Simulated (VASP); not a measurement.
# GaAs (P6_3mc) in VASP: notebook, part 2 of 2

VASP 6.6.1. The steps go on from the part before.

### Step 3. Relaxation of cell and atoms, PBE (cell and atoms relaxed from a first guess)

Input file INCAR:

```
SYSTEM = GaAs
  ALGO = Fast
  EDIFF = 1E-7
  EDIFFG = -0.005
  ENCUT = 600
  GGA = PE
  IBRION = 2
  ISIF = 3
  ISMEAR = -1
  LASPH = .True.
  LCHARG = .False.
  LREAL = .False.
  LWAVE = .False.
  NELM = 100
  NSW = 100
  PREC = Accurate
  SIGMA = 0.05
```

Input file KPOINTS:

```
k-points
0
Gamma
  9 9 5
  0 0 0
```

Input file POSCAR:

```
GaAs
1.0
    4.1023223220      0.0000000000      0.0000000000
   -2.0511611610      3.5527153454      0.0000000000
    0.0000000000      0.0000000000      6.6867853849
Ga As
2 2
Direct
    0.3333333333      0.6666666667      0.0000000000
    0.6666666667      0.3333333333      0.5000000000
    0.3333333333      0.6666666667      0.3760000000
    0.6666666667      0.3333333333      0.8760000000
```

Potentials or basis: VASP PAW PBE potentials, release 64 (Ga_d, As).

The run is started by

```console
cat potpaw_PBE.64/Ga_d/POTCAR potpaw_PBE.64/As/POTCAR > POTCAR
mpirun -np 1 vasp_std > vasp.out
```

OUTCAR:

```text
SYSTEM = GaAs
   EDIFF = 1E-7
   EDIFFG = -0.005
   ENCUT = 600
   GGA = PE
   IBRION = 2
   ISIF = 3
   ISMEAR = -1
   LASPH = .True.
   LREAL = .False.
   NELM = 100
   NSW = 100
   PREC = Accurate

 ion  position               nearest neighbor table
   1  0.333  0.667  0.000-   4 2.51   4 2.51   4 2.51   3 2.51
   2  0.667  0.333  0.500-   3 2.51   3 2.51   3 2.51   4 2.51
   3  0.333  0.667  0.376-   2 2.51   2 2.51   2 2.51   1 2.51
   4  0.667  0.333  0.876-   1 2.51   1 2.51   1 2.51   2 2.51

  LATTYP: Found a hexagonal cell.
 ALAT       =     4.1023223220
 C/A-ratio  =     1.6300000000

  Lattice vectors:

 A1 = (   4.1023223220,   0.0000000000,   0.0000000000)
 A2 = (  -2.0511611610,   3.5527153454,   0.0000000000)
 A3 = (   0.0000000000,   0.0000000000,   6.6867853849)

Analysis of symmetry for initial positions (statically):
=====================================================================
 Subroutine PRICEL returns:
 Original cell was already a primitive cell.

 Routine SETGRP: Setting up the symmetry group for a
 hexagonal supercell.

 Subroutine GETGRP returns: Found 12 space group operations
 (whereof  6 operations were pure point group operations)
 out of a pool of 24 trial point group operations.

The static configuration has the point symmetry C_3v.
 The point group associated with its full space group is C_6v.

Analysis of symmetry for dynamics (positions and initial velocities):
=====================================================================
 Subroutine PRICEL returns:
 Original cell was already a primitive cell.

 Routine SETGRP: Setting up the symmetry group for a
 hexagonal supercell.

 Subroutine GETGRP returns: Found 12 space group operations
 (whereof  6 operations were pure point group operations)
 out of a pool of 24 trial point group operations.

The dynamic configuration has the point symmetry C_3v.
 The point group associated with its full space group is C_6v.

 Subroutine INISYM returns: Found 12 space group operations
 (whereof  6 operations are pure point group operations),
 and found     1 'primitive' translations

----------------------------------------------------------------------------------------

                                     Primitive cell

  volume of cell :      97.4558

  direct lattice vectors                    reciprocal lattice vectors
     4.102322322  0.000000000  0.000000000     0.243764366  0.140737422  0.000000000
    -2.051161161  3.552715345  0.000000000     0.000000000  0.281474845  0.000000000
     0.000000000  0.000000000  6.686785385     0.000000000  0.000000000  0.149548691

  length of vectors
     4.102322322  4.102322322  6.686785385     0.281474845  0.281474845  0.149548691

  position of ions in fractional coordinates (direct lattice)
     0.333333333  0.666666667  0.000000000
     0.666666667  0.333333333  0.500000000
     0.333333333  0.666666667  0.376000000
     0.666666667  0.333333333  0.876000000

  ion indices of the primitive-cell ions
   primitive index   ion index
                 1           1
                 2           2
                 3           3
[... 53 lines left out ...]
  0.333333  0.333333  0.200000      4.000000
 [... further k-points ...]
   k-points           NKPTS =     36   k-points in BZ     NKDIM =     36   number of bands    NBANDS=     22
   number of dos      NEDOS =    301   number of ions     NIONS =      4
   total plane-waves  NPLWV =  69984
   dimension x,y,z NGX =    36 NGY =   36 NGZ =   54
   dimension x,y,z NGXF=    72 NGYF=   72 NGZF=  108
   ions per type =               2   2
   NGX,Y,Z   is equivalent  to a cutoff of  14.59, 14.59, 13.43 a.u.
   NGXF,Y,Z  is equivalent  to a cutoff of  29.18, 29.18, 26.85 a.u.
 SYSTEM =  GaAs
   PREC   = accura    normal or accurate (medium, high low for compatibility)
   ISTART =      0    job   : 0-new  1-cont  2-samecut
   ICHARG =      2    charge: 1-file 2-atom 10-const
   ISPIN  =      1    spin polarized calculation?
   LNONCOLLINEAR =      F non collinear calculations
   LSORBIT =      F    spin-orbit coupling
   LASPH  =      T    aspherical Exc in radial PAW
   ENCUT  =  600.0 eV  44.10 Ry    6.64 a.u.   8.19  8.19 13.36*2*pi/ulx,y,z
   NELM   =    100;   NELMIN=  2; NELMDL= -5     # of ELM steps
   EDIFF  = 0.1E-06   stopping-criterion for ELM
   LREAL  =      F    real-space projection
   EDIFFG = -.5E-02   stopping-criterion for IOM
   NSW    =    100    number of steps for IOM
   IBRION =      2    ionic relax: 0-MD 1-quasi-New 2-CG
   NFREE  =      1    steps in history (QN), initial steepest desc. (CG)
   ISIF   =      3    stress and relaxation
   ISYM   =      2    0-nonsym 1-usesym 2-fastsym
   POTIM  = 0.5000    time-step for ionic-motion
   TEBEG  =    0.0;   TEEND  =   0.0 temperature during run
   PSTRESS=    0.0 pullay stress
   NELECT =      36.0000    total number of electrons
   NUPDOWN=      -1.0000    fix difference up-down
   EMIN   =  10.00;   EMAX   =-10.00  energy-range for DOS
   EFERMI =   0.00;   METHOD = LEGACY
   ISMEAR =    -1;   SIGMA  =   0.05  broadening in eV -4-tet -1-fermi 0-gaus
   EFERMI_NEDOS =   21; number of points for ismear=-14 and -15
   IALGO  =     68    algorithm
   IMIX   =      4    mixing-type and parameters
     AMIX     =   0.40;   BMIX     =  1.00
     AMIX_MAG =   1.60;   BMIX_MAG =  1.00
  volume/ion in A,a.u.               =      24.36       164.42
  Fermi-wavevector in a.u.,A,eV,Ry     =   1.174645  2.219756 18.773181  1.379790
  Thomas-Fermi vector in A             =   2.311038
   LORBIT       =      0    0 simple, 1 ext, 2 COOP (PROOUT), +10 PAW based schemes
   GGA     = PE    functional components
   LHFCALC =     F    Hartree Fock is set to
   AEXX    =    0.0000 exact exchange contribution
   IVDW    =     0    specifies the selected vdW correction
   LEPSILON=     F    determine dielectric tensor
   LRPA    =     F    only Hartree local field effects (RPA)
 conjugate gradient relaxation of ions
 non-spin polarized calculation
 RMM-DIIS sequential band-by-band and
  energy-cutoff  :      600.00
  volume of cell :       97.46
 maximum number of plane-waves:      3285
 NGX is ok and might be reduce to    36
   NGX = 17   NGY = 17   NGZ = 27

--------------------------------------- Ionic step        1  -------------------------------------------

 number of electron      35.9999982 magnetization

 Free energy of the ion-electron system (eV)
  ---------------------------------------------------
  ext. energy  EPLUGINS =         0.00000000
  ---------------------------------------------------
  free energy    TOTEN  =       -16.48935192 eV

  energy without entropy =      -16.48864905  energy(sigma->0) =      -16.48900048

------------------------ aborting loop because EDIFF is reached ----------------------------------------

  FORCE on cell =-STRESS in cart. coord.  units (eV):
  Direction    XX          YY          ZZ          XY          YZ          ZX
  --------------------------------------------------------------------------------------
  -------------------------------------------------------------------------------------
  Total       -1.0558209     -1.0558209     -0.4056160      0.0000000      0.0000000      0.0000000
  in kB      -17.3577431    -17.3577431     -6.6683448      0.0000000      0.0000000      0.0000000
  external PRESSURE =     -13.7946103 kB  Pullay stress =       0.0000000 kB
[... 291 lines left out ...]
--------------------------------------- Ionic step        9  -------------------------------------------

 number of electron      36.0000001 magnetization

 Free energy of the ion-electron system (eV)
  ---------------------------------------------------
  ext. energy  EPLUGINS =         0.00000000
  ---------------------------------------------------
  free energy    TOTEN  =       -16.50291313 eV

  energy without entropy =      -16.50250284  energy(sigma->0) =      -16.50270799

 E-fermi :   3.6632     XC(G=0):  -9.3556

 val. band max:        3.5571089115   @ k =   0.0000   0.0000   0.0000
 cond. band min:       3.7116586946   @ k =   0.0000   0.0000   0.0000
 fundamental gap:      0.1545497831
 Fermi energy:         3.6631750350

 k-point     1 :       0.0000    0.0000    0.0000
  band No.  band energies     occupation
      1     -11.3258      2.00000
      2     -11.2620      2.00000
      3     -11.2594      2.00000
      4     -11.2594      2.00000
      5     -11.2489      2.00000
      6     -11.2489      2.00000
[... 589 lines left out ...]
     21       7.0404      0.00000
     22       9.5049      0.00000

 [... further k-points ...]

------------------------ aborting loop because EDIFF is reached ----------------------------------------

  FORCE on cell =-STRESS in cart. coord.  units (eV):
  Direction    XX          YY          ZZ          XY          YZ          ZX
  --------------------------------------------------------------------------------------
  -------------------------------------------------------------------------------------
  Total       -0.0022487     -0.0022487     -0.0112450      0.0000000      0.0000000      0.0000000
  in kB       -0.0378977     -0.0378977     -0.1895124      0.0000000      0.0000000      0.0000000
  external PRESSURE =      -0.0884360 kB  Pullay stress =       0.0000000 kB
[... 19 lines left out ...]
  FREE ENERGIE OF THE ION-ELECTRON SYSTEM (eV)
  ---------------------------------------------------
  free  energy   TOTEN  =       -16.5029131349 eV

  energy  without entropy=      -16.5025028395  energy(sigma->0) =      -16.50270799

 reached required accuracy - stopping structural energy minimisation
```

OSZICAR:

```text
N       E                     dE             d eps       ncg     rms          rms(c)
DAV:   1     0.250944897658E+03    0.25094E+03   -0.18788E+04  1590   0.245E+03
DAV:   2     0.120659770668E+02   -0.23888E+03   -0.23377E+03  1674   0.504E+02
DAV:   3    -0.158677096222E+02   -0.27934E+02   -0.27563E+02  1884   0.133E+02
[... 82 lines left out ...]
RMM:   3    -0.165029147721E+02    0.35821E-04   -0.97788E-05  1842   0.994E-02    0.816E-03
RMM:   4    -0.165029131447E+02    0.16274E-05   -0.28112E-05  2038   0.427E-02    0.344E-03
RMM:   5    -0.165029133557E+02   -0.21100E-06   -0.41005E-06  2258   0.171E-02    0.215E-03
RMM:   6    -0.165029131322E+02    0.22356E-06   -0.11269E-06  1707   0.117E-02    0.951E-04
RMM:   7    -0.165029131349E+02   -0.27712E-08   -0.22843E-07  1004   0.533E-03
   9 F= -.16502913E+02 E0= -.16502708E+02  d E =-.509455E-05
```

CONTCAR:

```text
GaAs
   1.00000000000000
     4.0533975718723543    0.0000000000000000    0.0000000000000000
    -2.0266987859361771    3.5103452689143642   -0.0000000000000000
     0.0000000000000000    0.0000000000000000    6.6813202327494903
  Ga              As
     2     2
Direct
     0.3333333332999970    0.6666666667000030    0.0009243235160406
     0.6666666667000030    0.3333333332999970    0.5009243235160407
     0.3333333332999970    0.6666666667000030    0.3750756764839570
     0.6666666667000030    0.3333333332999970    0.8750756764839570

  0.00000000E+00  0.00000000E+00  0.00000000E+00
  0.00000000E+00  0.00000000E+00  0.00000000E+00
  0.00000000E+00  0.00000000E+00  0.00000000E+00
  0.00000000E+00  0.00000000E+00  0.00000000E+00
```

Wall time 8.7 min (1 thread of Intel Xeon Platinum 8259CL at 2.50GHz (Skylake/Cascade Lake), shared host); peak memory 0.32 GiB.

Results:

```
Free energy                            : -16.5029 eV
Relaxed volume                         : 23.77 Å³/atom
Relaxed cell                           : a = 4.053 Å, b = 4.053 Å, c = 6.681 Å, α = 90.00°, β = 90.00°, γ = 120.00°
Space group after relaxing (to 0.05 Å) : P6_3mc (No. 186)
Energy gained by relaxing              : 3.4 meV/atom
Ionic steps                            : 9
Pressure after relaxing                : 0.0 GPa
Largest force after relaxing           : 0.004 eV/Å
Band gap on the k mesh                 : 0.15 eV, direct
```

Forces on the atoms (eV/Å):
```
Ga   0.000  0.000  0.004
Ga   0.000  0.000  0.004
As   0.000  0.000 -0.004
As   0.000  0.000 -0.004
```

The path:
```tsv
step	energy change (eV)	largest force (eV/Å)	pressure (GPa)	volume (Å³)
1	0.0000	0.0271	-1.38	97.46
2	-0.0123	0.0625	0.39	94.52
3	-0.0127	0.0569	0.05	94.98
4	-0.0127	0.0567	0.07	94.93
5	-0.0134	0.0255	0.06	94.97
6	-0.0136	0.0012	0.03	95.00
7	-0.0136	0.0051	0.01	95.00
8	-0.0136	0.0022	0.03	95.00
9	-0.0136	0.0039	-0.01	95.07
```

Final structure:
```cif
data_structure
_symmetry_space_group_name_H-M 'P 1'
_symmetry_Int_Tables_number 1
_cell_length_a 4.0534
_cell_length_b 4.0534
_cell_length_c 6.6813
_cell_angle_alpha 90.000
_cell_angle_beta 90.000
_cell_angle_gamma 120.000
_cell_volume 95.07
loop_
_atom_site_label
_atom_site_type_symbol
_atom_site_fract_x
_atom_site_fract_y
_atom_site_fract_z
_atom_site_occupancy
Ga1 Ga 0.33333 0.66667 0.00092 1
Ga2 Ga 0.66667 0.33333 0.50092 1
As1 As 0.33333 0.66667 0.37508 1
As2 As 0.66667 0.33333 0.87508 1
```

Levels at points of the mesh, in eV from the valence-band top:
| k point | band 16 | band 17 | band 18 | band 19 | band 20 | band 21 |
| --- | --- | --- | --- | --- | --- | --- |
| (0.00, 0.00, 0.00) | -0.17 | 0.00 | 0.00 | 0.15 | 0.60 | 3.48 |
